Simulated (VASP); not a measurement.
MgTe in VASP 6.6.1, single-point calculation

INCAR

```
ISIF = 2
ISYM = 3
NSW = 0
NBANDS = 11
LREAL = .FALSE.
NELM = 120
ENCUT = 520
EDIFF = 1E-7
PREC = Accurate
ISMEAR = -1
LASPH = .TRUE.
SIGMA = 0.02
GGA = PE
LWAVE = .FALSE.
IBRION = -1
LCHARG = .FALSE.
```

KPOINTS

```
KPOINTS created by Atomic Simulation Environment
0
Gamma
8 8 8
0 0 0
```

POSCAR

```
Mg Te
 1.0000000000000000
    -0.0297540428000000    2.9456502359000001    2.9456502359000001
     2.9456502359000001   -0.0297540428000000    2.9456502359000001
     2.9456502359000001    2.9456502359000001   -0.0297540428000000
 Mg  Te
   1   1
Cartesian
  0.0000000000000000  0.0000000000000000  0.0000000000000000
  2.9307732145000003  2.9307732145000003  2.9307732145000003
```

The recommended PBE PAW datasets give the neutral cell 8 valence electrons.

Command

```
mpirun -np 1 vasp_std
```

Question: How does this run end, and what does it give?

Answer: VASP stopped with an error.

OSZICAR

```
N       E                     dE             d eps       ncg     rms          rms(c)
DAV:   1     0.207106417224E+02    0.20711E+02   -0.30848E+03  1446   0.559E+02
DAV:   2    -0.504008105468E+01   -0.25751E+02   -0.24474E+02  1719   0.818E+01
DAV:   3    -0.645490116779E+01   -0.14148E+01   -0.14082E+01  1798   0.202E+01
DAV:   4    -0.646981026798E+01   -0.14909E-01   -0.14908E-01  1624   0.240E+00
DAV:   5    -0.647007914511E+01   -0.26888E-03   -0.26888E-03  1726   0.325E-01
```

Standard output (part)

```
POSCAR found type information on POSCAR MgTe
 POSCAR found :  2 types and       2 ions
 LDA part: xc-table for (Slater+PW92), standard interpolation
 POSCAR, INCAR and KPOINTS ok, starting setup
 WAVECAR not read
 entering main loop
|                     _     ____    _    _    _____     _                     |
|                    | |   | |_) | | |  | | | |  __    | |                    |
|                    |_|   |  _ <  | |  | | | | |_ |   |_|                    |
|                     _    | |_) | | |__| | | |__| |    _                     |
|     internal error in CHECK_FULL_KPOINTS: KPOINTS_FULL not properly         |
|     initialised                                                             |
|     If you are not a developer, you should not encounter this problem.      |
|     Please submit a bug report.                                             |
```

Run time: the VASP run behind this (2 atoms in its input) lasted 11 s of wall time on one MPI rank of Intel Xeon Platinum 8488C. The host was shared, so the time is rough.
